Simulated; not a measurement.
The calculation used DFT PBE, scalar-relativistic, plane waves, PAW. All cells share a 420 eV cutoff and Γ-centred k meshes spaced at most about 0.3 Å⁻¹ (about 0.25 or finer for metals, 2π included). No spin polarisation.

Each guess is relaxed in cell and atoms at zero pressure, on a coarse mesh first where it starts far from rest and then on a converged one. The steps can't lower the symmetry of the start, but it can rise. Energies are static (0 K, no zero-point motion).

Two unrelaxed guesses for In3F:

Guess 1.

```
CELL_PARAMETERS angstrom
3.37356 1.94773 5.50548
-3.37356 1.94773 5.50548
0.00000 -3.89545 5.50548
ATOMIC_POSITIONS crystal
In 0.72658 0.25000 0.77342
In 0.25000 0.77342 0.72658
In 0.77342 0.72658 0.25000
In 0.27342 0.75000 0.22658
In 0.75000 0.22658 0.27342
In 0.22658 0.27342 0.75000
F 0.50000 0.50000 0.50000
F 0.00000 0.00000 0.00000
```

Guess 2.

```
CELL_PARAMETERS angstrom
-2.84027 2.84027 2.84027
2.84027 -2.84027 2.84027
2.84027 2.84027 -2.84027
ATOMIC_POSITIONS crystal
In 0.00000 0.50000 0.50000
In 0.50000 0.00000 0.50000
In 0.50000 0.50000 0.00000
F 0.00000 0.00000 0.00000
```

Problem. Do they relax into the same structure? If not, which is lower?

Solution. No. Guess 2 ends lower, by 11 meV/atom. Guess 1: R-3c at 27.1 Å³/atom → R-3c at 23.9 Å³/atom; Guess 2: Im-3m at 22.9 Å³/atom → Im-3m at 24.4 Å³/atom. Counting In atoms around F (those within 1.25 times the shortest such distance or 1.15 times the sum of covalent radii; the shortest distance is added where it is long for a bond), the end of guess 1 has F 6 from 2.7 Å and the end of guess 2 has F 6 from 2.9 Å. End of guess 1. Conventional cell: a = 6.736 Å, c = 14.626 Å. In is surrounded by 2 F at 2.68 Å, 2 In at 3.17 Å and 6 In at 3.41–3.43 Å; F has 6 In at 2.68 Å. End of guess 2. Conventional cell: a = 5.802 Å. In has 2 F at 2.90 Å and 4 In at 2.90 Å; F is surrounded by 6 In at 2.90 Å (long contacts).

Ends held by symmetry can be saddle points. The k mesh leaves some 4 meV/atom of noise in the energy of each metallic cell.
